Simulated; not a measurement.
input.yaml

```yaml
crystal:
  lattice:
    - [2.5418448143, 0.0, 0.0]
    - [-1.2709224072, 2.2013021817, 0.0]
    - [0.0, 0.0, 4.1687988006]
  atoms:
    - { symbol: Ni, position: [0.3333333333, 0.6666666667, 0.25], spin: 0.671 }
    - { symbol: Ni, position: [0.6666666667, 0.3333333333, 0.75], spin: 0.671 }
hamiltonian:
  xc: pbesol
  pseudopotentials:
    kind: paw
    paw:
      Ni: "pseudopotentials/Ni.paw"
basis:
  ecutwfc: 420
  fft_grid_basis: typed
kpoints:
  mp_grid: { grid: [17, 17, 9], shift: [0, 0, 0] }
magnetization:
  spin_polarized: true
scf:
  occupations: { method: fermi_dirac, width: 0.05 }
  lower_state_search: "off"
output:
  stress: true
```

Terminal output

```
Warning: the record states the generating functional pbe (its physics header spells it `PBE`), which answers neither for hamiltonian.xc's functional nor for the pbesol family's — results may be inconsistent (PPs are generated against a specific XC)
Engine: dft, x86_64-unknown-linux-gnu
Pseudopotentials: kind: paw
Pseudopotential: Ni, paw, valence charge 18, recommended cutoff 420 eV (normal) 
Functional definition: PBEsol
  exchange = pbesol_x
  correlation = pbesol_c
Crystal: 2 atoms, lattice volume = 23.326 Å³
Basis set: ecut = 420 eV, 463 PW (Γ)
Bands: 23, of which v1, the nominal top of the filled ones, is band 18 counted from 1 (17 counted from 0)
Symmetry: 24 space group operations
Space group: P63/mmc (ITA 194), of the structure as read, at distance tolerance 2.9e-5 Å
Magnetic group: BNS 194.263 (UNI 1493), of the structure as read, at distance tolerance 2.9e-5 Å
k-points: 165 of 2601
Non-local potential: Ni, projectors of the file, l = 0: 3, l = 1: 2, l = 2: 3, l = 3: 1
PAW form: soft (Blöchl's): semilocal exchange-correlation on the pseudo side does not see the compensation charge
PAW frozen core: Ni, regenerated for the run's functional, and the local potential with it (the file was generated under x = pbe(κ = 0.804, μ = 0.2195149727645171), c = pbe(β = 0.06672455060314922))
PAW one-centre angular grid: Ni, 590 points (default); XC on 64 Gauss nodes
Initial density: superposition of atomic densities (chi_scale 0.1, normalization cell)
Starting moments: Σ|m| = 1.342 μB on 2 of 2 sites
Initial wavefunctions: pseudopotential atomic-orbital guess
Functional: x = pbesol(κ = 0.804, μ = 0.12345679012345678), c = pbesol(β = 0.046)
iter 1 solved again at ethr=2.30e-4 eV; its pass at ethr=3.10e-3 eV (dr2=8.27e-2 eV) is discarded
SCF iter   1: F=—  HF=-11609.704040 eV  |F-HF|=—  |Δ(HF+E_count)|=         —  Δρ=2.62e-2 (↑2.62e-2 ↓6.81e-3)  dr2=8.25e-2  dr2_m=4.12e-2  M=1.274 μB ∫|m|=1.329 μB  β_m=1.00  ethr=2.30e-4  ⟨swp⟩=1.0  Hψ=38436  notcnv=0
SCF iter   2: F=—  HF=-11609.714397 eV  |F-HF|=—  |Δ(HF+E_count)|=   1.04e-2  Δρ=1.21e-2 (↑1.21e-2 ↓3.88e-3)  dr2=2.79e-2  dr2_m=5.64e-3  M=1.280 μB ∫|m|=1.402 μB  β_m=1.00  ethr=2.29e-4  ⟨swp⟩=2.2  Hψ=10975  notcnv=0
SCF iter   3: F=—  HF=-11609.722578 eV  |F-HF|=—  |Δ(HF+E_count)|=   8.18e-3  Δρ=5.60e-3 (↑5.60e-3 ↓1.81e-3)  dr2=7.82e-3  dr2_m=1.06e-3  M=1.290 μB ∫|m|=1.433 μB  β_m=1.00  ethr=7.75e-5  ⟨swp⟩=2.5  Hψ=10920  notcnv=0
SCF iter   4: F=—  HF=-11609.724787 eV  |F-HF|=—  |Δ(HF+E_count)|=   2.21e-3  Δρ=2.42e-3 (↑1.22e-3 ↓2.42e-3)  dr2=2.92e-4  dr2_m=4.80e-4  M=1.301 μB ∫|m|=1.454 μB  β_m=1.00  ethr=2.17e-5  ⟨swp⟩=2.5  Hψ=13569  notcnv=0
SCF iter   5: F=—  HF=-11609.731610 eV  |F-HF|=—  |Δ(HF+E_count)|=   6.82e-3  Δρ=1.98e-3 (↑5.03e-4 ↓1.98e-3)  dr2=3.00e-4  dr2_m=3.19e-4  M=1.311 μB ∫|m|=1.471 μB  β_m=1.00  ethr=8.10e-7  ⟨swp⟩=2.0  Hψ=15523  notcnv=0
SCF iter   6: F=—  HF=-11609.734915 eV  |F-HF|=—  |Δ(HF+E_count)|=   3.30e-3  Δρ=1.43e-3 (↑2.02e-4 ↓1.43e-3)  dr2=2.25e-4  dr2_m=1.30e-4  M=1.317 μB ∫|m|=1.482 μB  β_m=1.00  ethr=8.10e-7  ⟨swp⟩=2.3  Hψ=12536  notcnv=0
SCF iter   7: F=—  HF=-11609.737191 eV  |F-HF|=—  |Δ(HF+E_count)|=   2.28e-3  Δρ=7.50e-4 (↑4.10e-4 ↓7.50e-4)  dr2=1.48e-5  dr2_m=7.13e-5  M=1.321 μB ∫|m|=1.490 μB  β_m=0.30  ethr=6.25e-7  ⟨swp⟩=2.0  Hψ=9565  notcnv=0
Mixer restart at iter 7: flushing history
spin-set hold released at iteration 7 (site moments contracting): the magnetisation degrees of freedom join the quasi-Newton model from the next iteration; the mixer history was flushed
SCF iter   8: F=—  HF=-11609.738777 eV  |F-HF|=—  |Δ(HF+E_count)|=   1.59e-3  Δρ=9.29e-4 (↑7.17e-4 ↓9.29e-4)  dr2=6.31e-6  dr2_m=1.44e-4  M=1.324 μB ∫|m|=1.495 μB  β_m=0.61  ethr=4.11e-8  ⟨swp⟩=2.0  Hψ=13576  notcnv=0
SCF iter   9: F=—  HF=-11609.740530 eV  |F-HF|=—  |Δ(HF+E_count)|=   1.75e-3  Δρ=1.03e-3 (↑4.88e-4 ↓1.03e-3)  dr2=3.91e-5  dr2_m=1.22e-4  M=1.334 μB ∫|m|=1.515 μB  β_m=0.82  ethr=1.75e-8  ⟨swp⟩=3.1  Hψ=16193  notcnv=0
SCF iter  10: F=—  HF=-11609.740796 eV  |F-HF|=—  |Δ(HF+E_count)|=   2.66e-4  Δρ=1.66e-3 (↑1.47e-3 ↓1.66e-3)  dr2=1.26e-3  dr2_m=2.98e-6  M=1.333 μB ∫|m|=1.517 μB  β_m=0.52  ethr=1.75e-8  ⟨swp⟩=3.2  Hψ=17461  notcnv=0  recentre
SCF iter  11: F=—  HF=-11609.740544 eV  |F-HF|=—  |Δ(HF+E_count)|=   2.52e-4  Δρ=6.28e-5 (↑6.28e-5 ↓2.79e-5)  dr2=2.52e-7  dr2_m=4.12e-7  M=1.336 μB ∫|m|=1.520 μB  β_m=0.64  ethr=1.75e-8  ⟨swp⟩=3.2  Hψ=16985  notcnv=0
SCF iter  12: F=—  HF=-11609.740544 eV  |F-HF|=—  |Δ(HF+E_count)|=   2.05e-7  Δρ=2.16e-5 (↑2.16e-5 ↓1.37e-5)  dr2=1.27e-7  dr2_m=1.88e-8  M=1.336 μB ∫|m|=1.520 μB  β_m=0.81  ethr=2.78e-10  ⟨swp⟩=4.0  Hψ=26305  notcnv=0
SCF iter  13: F=-11609.740544 eV  HF=-11609.740544 eV  |F-HF|=2.16e-10  |Δ(HF+E_count)|=   9.49e-9  Δρ=2.50e-6 (↑6.55e-7 ↓2.50e-6)  dr2=6.81e-10  dr2_m=4.24e-10  M=1.336 μB ∫|m|=1.520 μB  ethr=2.78e-10  ⟨swp⟩=3.6  Hψ=22853  notcnv=0
SCF 1 converged in 13 iterations: F = -11609.740544 eV  dr2 = 6.81e-10
SCF converged after 13 iterations
Magnetization: 1.3357 μB (18.6678 up, 17.3322 down)
Absolute magnetization: 1.5215 μB (∫|ρ↑−ρ↓|, with the PAW one-centre terms)
Spin contamination: 0.0149 ħ² per cell (⟨S²⟩ above its minimum at these occupations)
Per-site moments (μB) at R_I (Å): [(0.7071004791479739, 1.0485109859079098), (0.7071004791479742, 1.0485109859079098)]
Free energy (F): -11609.740544 eV
Harris-Foulkes:  -11609.740544 eV  (|F-HF|=2.16e-10)
Internal energy: -11609.703275 eV  (E = F + TS)
E sigma→0 (E₀):  -11609.721909 eV
Entropy (-TS):   -0.037270 eV (-18.635 meV/atom)
Fermi energy:    16.500931 eV
--- Per-component energies (eV) ---
  E_band       = -621.556168
  E_kinetic    = 561.901601
  E_local      = -7100.248474  (includes V_loc(G=0)·N_el)
  E_nonlocal   = 1274.364167
  E_hartree    = 2953.602676
  E_xc         = -167.262565
  E_vxc        = -216.402449  (∫ρ·V_xc dr)
  E_paw        = -3190.687757  (= ΣΔE_a)
  E_vpaw       = -1048.380018  (= ΣTr[D̂ρ^β])
  E_aug_tail   = 0.000811  (compensation charges beyond the density's cutoff)
  E_ewald      = -5941.768313
  E_core_change = 0.394578  (= ΣΔE_core)
  E_smearing   = -0.037270  (= −TS)
  E_closure    = -0.000000  (closes the sum)
  Σ components = -11609.740544   (vs F -11609.740544, Δ=0.00e0)
--- Stress (GPa, compression-positive) ---
      -19.635127       0.000000       0.000000
        0.000000     -19.635127      -0.000000
       -0.000000      -0.000000     -19.503015
  P = ⅓ Tr σ = -19.5911 GPa (-195.911 kbar)
```

The PBEsol equation of state behind this (2 atoms in its input) took 9.3 s on 2 threads (processor not recorded). The program was a development build.
